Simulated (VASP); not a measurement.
# CH₃: relaxation of the atoms

CH₃, molecule in box, 4 atoms in the cell. PBE; PAW potentials C, H (PBE set).

## Input

INCAR:
```
SYSTEM = H3C
GGA      = PE             ! functional
PREC     = Accurate       ! precision mode
ENCUT    = 500            ! plane-wave cutoff, eV
EDIFF    = 1E-6           ! SCF threshold, eV
ISMEAR   = 0              ! smearing method
SIGMA    = 0.02           ! smearing width, eV
LREAL    = .FALSE.        ! projectors in reciprocal space
LASPH    = .TRUE.         ! aspherical terms in the spheres
ALGO     = Normal         ! electronic algorithm
NELM     = 100            ! most SCF steps
IBRION   = 2              ! ionic algorithm
NSW      = 80             ! ionic steps
EDIFFG   = -0.01          ! ionic threshold
ISIF     = 2              ! what is computed and relaxed
NCORE    = 2            
LWAVE    = .FALSE.        ! write WAVECAR
LCHARG   = .FALSE.        ! write CHGCAR
ISPIN    = 2              ! spin polarisation
MAGMOM   = 0.25 0.25 0.25 0.25 ! initial moments
LORBIT   = 11             ! projections on sites
NUPDOWN  = 1              ! fixed moment
```

KPOINTS:
```
k-points
0
Gamma
  1 1 1
```

POSCAR:
```
H3C
1.0
   10.0000000000      0.0000000000      0.0000000000
    0.0000000000     10.0000000000      0.0000000000
    0.0000000000      0.0000000000      9.0000000000
C H
1 3
Direct
    0.4836500000      0.4874930000      0.5016690000
    0.5856310000      0.4769060000      0.5035300000
    0.4091930000      0.4066960000      0.4940680000
    0.4453490000      0.5932920000      0.5014350000
```

Commands:
```
cat potpaw_PBE.64/C/POTCAR potpaw_PBE.64/H/POTCAR > POTCAR
mpirun -np 4 vasp_gam > vasp.out
```

## Result

- Ionic steps: 18
- SCF steps in all: 191

Ionic steps:

| Step | Energy (eV) | Largest force (eV/A) | SCF steps |
|---|---|---|---|
| 1 | -18.04523 | 3.5727 | 25 |
| 2 | -17.14766 | 9.0102 | 19 |
| 3 | -18.15080 | 0.5137 | 18 |
| 4 | -18.15095 | 0.4882 | 6 |
| 5 | -18.15358 | 0.7428 | 14 |
| 6 | -18.15584 | 0.3678 | 12 |
| 7 | -18.16203 | 0.2209 | 13 |
| 8 | -18.16405 | 0.2198 | 13 |
| 9 | -18.16393 | 0.2619 | 12 |
| 10 | -18.16455 | 0.0382 | 7 |
| 11 | -18.16460 | 0.0362 | 7 |
| 12 | -18.16460 | 0.0378 | 2 |
| 13 | -18.16463 | 0.0229 | 7 |
| 14 | -18.16463 | 0.0261 | 4 |
| 15 | -18.16466 | 0.0226 | 7 |
| 16 | -18.16469 | 0.0426 | 11 |
| 17 | -18.16471 | 0.0261 | 7 |
| 18 | -18.16471 | 0.0097 | 7 |

VASP 6.6.1 took 591 s on 4 cores (Intel Xeon Platinum 8259CL @ 2.50GHz (Skylake/Cascade Lake)), a shared host.
